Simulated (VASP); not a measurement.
# Ni (Fd-3m) in VASP: notebook, part 2 of 2

VASP 6.6.1. The steps go on from the part before.

## 3. Single point, RPBE

This run uses another cell than the first one, of 17.87 Å³/atom, 1.130 times its volume.

File INCAR:

```
  ALGO = Normal
  EDIFF = 1E-6
  ENCUT = 520
  GGA = RP
  ISIF = 2
  ISMEAR = -1
  LASPH = T
  LCHARG = T
  LELF = T
  LREAL = F
  LVHAR = T
  LWAVE = F
  NBANDS = 17
  NELM = 100
  PREC = Accurate
  SIGMA = 0.1
```

File KPOINTS:

```
k-points
0
Gamma
  12 12 12
```

File POSCAR:

```
Ni
1.0
    0.0000000000      2.6143254657      2.6143254657
    2.6143254657      0.0000000000      2.6143254657
    2.6143254657      2.6143254657      0.0000000000
Ni
2
Direct
    0.1250000000      0.1250000000      0.1250000000
    0.8750000000      0.8750000000      0.8750000000
```

Potentials or basis: VASP PAW PBE potentials, release 64 (Ni).

Command:

```bash
$ cat potpaw_PBE.64/Ni/POTCAR > POTCAR
$ mpirun -np 1 vasp_std > vasp.out
```

OUTCAR:

```text
EDIFF = 1E-6
   ENCUT = 520
   GGA = RP
   ISIF = 2
   ISMEAR = -1
   LASPH = T
   LREAL = F
   NELM = 100
   PREC = Accurate

 ion  position               nearest neighbor table
   1  0.125  0.125  0.125-   2 2.26   2 2.26   2 2.26   2 2.26
   2  0.875  0.875  0.875-   1 2.26   1 2.26   1 2.26   1 2.26

  LATTYP: Found a face centered cubic cell.
 ALAT       =     5.2286509314

  Lattice vectors:

 A1 = (   0.0000000000,   2.6143254657,   2.6143254657)
 A2 = (   2.6143254657,   0.0000000000,   2.6143254657)
 A3 = (   2.6143254657,   2.6143254657,   0.0000000000)

Analysis of symmetry for initial positions (statically):
=====================================================================
 Subroutine PRICEL returns:
 Original cell was already a primitive cell.

 Routine SETGRP: Setting up the symmetry group for a
 face centered cubic supercell.

 Subroutine GETGRP returns: Found 48 space group operations
 (whereof 12 operations were pure point group operations)
 out of a pool of 48 trial point group operations.

The static configuration has the point symmetry D_3d.
 The point group associated with its full space group is O_h .

Analysis of symmetry for dynamics (positions and initial velocities):
=====================================================================
 Subroutine PRICEL returns:
 Original cell was already a primitive cell.

 Routine SETGRP: Setting up the symmetry group for a
 face centered cubic supercell.

 Subroutine GETGRP returns: Found 48 space group operations
 (whereof 12 operations were pure point group operations)
 out of a pool of 48 trial point group operations.

The dynamic configuration has the point symmetry D_3d.
 The point group associated with its full space group is O_h .

 Subroutine INISYM returns: Found 48 space group operations
[... 112 lines left out ...]
   ISMEAR =    -1;   SIGMA  =   0.10  broadening in eV -4-tet -1-fermi 0-gaus
   EFERMI_NEDOS =   21; number of points for ismear=-14 and -15
   IALGO  =     38    algorithm
   IMIX   =      4    mixing-type and parameters
     AMIX     =   0.40;   BMIX     =  1.00
     AMIX_MAG =   1.60;   BMIX_MAG =  1.00
  volume/ion in A,a.u.               =      17.87       120.58
  Fermi-wavevector in a.u.,A,eV,Ry     =   1.349114  2.549455 24.764065  1.820107
  Thomas-Fermi vector in A             =   2.476727
   LORBIT       =      0    0 simple, 1 ext, 2 COOP (PROOUT), +10 PAW based schemes
   GGA     = RP    functional components
   LHFCALC =     F    Hartree Fock is set to
   AEXX    =    0.0000 exact exchange contribution
   IVDW    =     0    specifies the selected vdW correction
   LEPSILON=     F    determine dielectric tensor
   LRPA    =     F    only Hartree local field effects (RPA)
 non-spin polarized calculation
  energy-cutoff  :      520.00
  volume of cell :       35.74
 maximum number of plane-waves:       982
   NGX = 13   NGY = 13   NGZ = 13

 number of electron      20.0000011 magnetization

 Free energy of the ion-electron system (eV)
  ---------------------------------------------------
  ext. energy  EPLUGINS =         0.00000000
  ---------------------------------------------------
  free energy    TOTEN  =        -7.55630155 eV

  energy without entropy =       -7.33228142  energy(sigma->0) =       -7.44429149

 E-fermi :   3.9734     XC(G=0): -10.1351

 val. band max:        3.9733363695   @ k =  -0.3333   0.3333   0.0833
 cond. band min:       3.9736599914   @ k =  -0.3333   0.4167   0.1667
 fundamental gap:      0.0003236219
 Fermi energy:         3.9734263604

 k-point     1 :       0.0000    0.0000    0.0000
  band No.  band energies     occupation
      1      -1.9948      2.00000
      2       1.6729      2.00000
      3       1.6729      2.00000
      4       1.6951      2.00000
      5       1.6951      2.00000
      6       1.6951      2.00000
[... 457 lines left out ...]
      4       1.7118      2.00000
      5       1.9393      2.00000
      6       2.1006      2.00000
[... 9 lines left out ...]
     16      17.8237      0.00000
     17      18.4991      0.00000

 [... further k-points ...]

------------------------ aborting loop because EDIFF is reached ----------------------------------------

  FORCE on cell =-STRESS in cart. coord.  units (eV):
  Direction    XX          YY          ZZ          XY          YZ          ZX
  --------------------------------------------------------------------------------------
  -------------------------------------------------------------------------------------
  Total       -0.6079242     -0.6079242     -0.6079242      0.0000000      0.0000000      0.0000000
  in kB      -27.2553075    -27.2553075    -27.2553075      0.0000000      0.0000000      0.0000000
  external PRESSURE =     -27.2553075 kB  Pullay stress =       0.0000000 kB

 VOLUME and BASIS-vectors are now :
 -----------------------------------------------------------------------------
  energy-cutoff  :      520.00
  volume of cell :       35.74
      direct lattice vectors                 reciprocal lattice vectors
     0.000000000  2.614325466  2.614325466    -0.191253922  0.191253922  0.191253922
     2.614325466  0.000000000  2.614325466     0.191253922 -0.191253922  0.191253922
     2.614325466  2.614325466  0.000000000     0.191253922  0.191253922 -0.191253922

 POSITION                                       TOTAL-FORCE (eV/Angst)
 -----------------------------------------------------------------------------------
      0.65358      0.65358      0.65358         0.000000      0.000000      0.000000
      4.57507      4.57507      4.57507        -0.000000     -0.000000     -0.000000
 -----------------------------------------------------------------------------------
    total drift:                                0.000000      0.000000     -0.000000

  FREE ENERGIE OF THE ION-ELECTRON SYSTEM (eV)
  ---------------------------------------------------
  free  energy   TOTEN  =        -7.5563015544 eV

  energy  without entropy=       -7.3322814223  energy(sigma->0) =       -7.44429149
```

stdout:

```text
POSCAR found type information on POSCAR Ni
 POSCAR found :  1 types and       2 ions
 scaLAPACK will be used
 -----------------------------------------------------------------------------
|                                                                             |
|                                                                             |
|     You enforced a specific xc type in the INCAR file but a different       |
|     I HOPE YOU KNOW WHAT YOU ARE DOING!                                     |
|                                                                             |
 -----------------------------------------------------------------------------

 LDA part: xc-table for (Slater+PW92), standard interpolation
 POSCAR, INCAR and KPOINTS ok, starting setup
 FFT: planning ... GRIDC
 FFT: planning ... GRID_SOFT
 FFT: planning ... GRID
 WAVECAR not read
 entering main loop
```

Wall time 21 s (1 thread of Intel Xeon Platinum 8488C (Sapphire Rapids), shared host); peak memory 0.17 GiB.

Results:

```
Free energy            : -7.5563 eV
Pressure               : -2.7 GPa
Band gap on the k mesh : none (metal or under the smearing width)
```

Caveat: the PAW data sets were made with another functional, which shifts forces and pressure a little; the run has no spin polarisation. Spin polarisation is off, so any magnetic state and its effect on volume and gap are missing.
